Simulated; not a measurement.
Level of theory: DFT PBE, scalar-relativistic, plane waves, PAW. All cells share a 420 eV cutoff and Γ-centred k meshes spaced at most about 0.3 Å⁻¹ (about 0.25 or finer for metals, 2π included). No spin polarisation.

All energies are static (0 K, no zero-point motion).

Question: Order these relaxed structures of Hf3GeW by energy, lowest first, with the energy over the lowest of them.
A.

Space group Pm-3m (No. 221). a = 4.864 Å, b = 4.864 Å, c = 4.864 Å, α = 90.00°, β = 90.00°, γ = 90.00°
| atom | site | symmetry | x | y | z |
| --- | --- | --- | --- | --- | --- |
| Hf | 3c | 4/mm.m | 0.5000 | 0.5000 | 0.0000 |
| Ge | 1b | m-3m | 0.5000 | 0.5000 | 0.5000 |
| W | 1a | m-3m | 0.0000 | 0.0000 | 0.0000 |

B.

Space group P4/mbm (No. 127). a = 6.887 Å, b = 6.887 Å, c = 5.022 Å, α = 90.00°, β = 90.00°, γ = 90.00°
```
atom  site  symmetry       x       y       z
  Hf    4h      m.2m  0.1519  0.6519  0.5000
  Hf    2a     4/m.. 0.0000  0.0000  0.0000
  Ge    2d      m.mm  0.0000  0.5000  0.0000
   W    2b     4/m.. 0.0000  0.0000  0.5000
```

C.

Space group Pm-3m (No. 221). a = 5.052 Å, b = 5.052 Å, c = 5.052 Å, α = 90.00°, β = 90.00°, γ = 90.00°
```json
{"atom": "Hf", "site": "3c", "symmetry": "4/mm.m", "x": "0.5000", "y": "0.5000", "z": "0.0000"}
{"atom": "Ge", "site": "1a", "symmetry": "m-3m", "x": "0.0000", "y": "0.0000", "z": "0.0000"}
{"atom": "W", "site": "1b", "symmetry": "m-3m", "x": "0.5000", "y": "0.5000", "z": "0.5000"}
```

D.

Space group P6/mmm (No. 191). a = 5.737 Å, b = 5.737 Å, c = 4.896 Å, α = 90.00°, β = 90.00°, γ = 120.00°
```tsv
atom	site	symmetry	x	y	z
Hf	3f	mmm	0.5000	0.0000	0.0000
Ge	1b	6/mmm	0.0000	0.0000	0.5000
W	1a	6/mmm	0.0000	0.0000	0.0000
```

Answer: B (0 meV/atom), A (262 meV/atom), C (374 meV/atom), D (389 meV/atom). Forms: B P4/mbm; A antiperovskite type, Pm-3m; C antiperovskite type, Pm-3m; D P6/mmm. Counting Hf or W atoms around Ge (for each partner element, those within 1.25 times its shortest distance or 1.15 times the sum of covalent radii, where it is the nearest in units of that sum or under 1.3; a plus sign parts groups by distance over the sum of covalent radii; the shortest distance is added where it exceeds 1.18 times the sum of covalent radii): B has Ge 4+4; A has Ge 6; C has Ge 12 from 3.6 Å; D has Ge 2+12. All come from invented guesses. The lowest form computed isn't among them: it has space group P-6m2 (No. 187), 22.2 Å³/atom and lies 260 meV/atom below the best shown. Even the lowest of the cells shown lies +0.62 eV/atom against the elements.

The k mesh leaves some 4 meV/atom of noise in the energy of each metallic cell. These runs have no spin–orbit coupling, which can matter for Hf and W. Cells relaxed within their symmetry can be saddle points. Some types were kept out of the candidates beforehand, so the set may lack a known form.
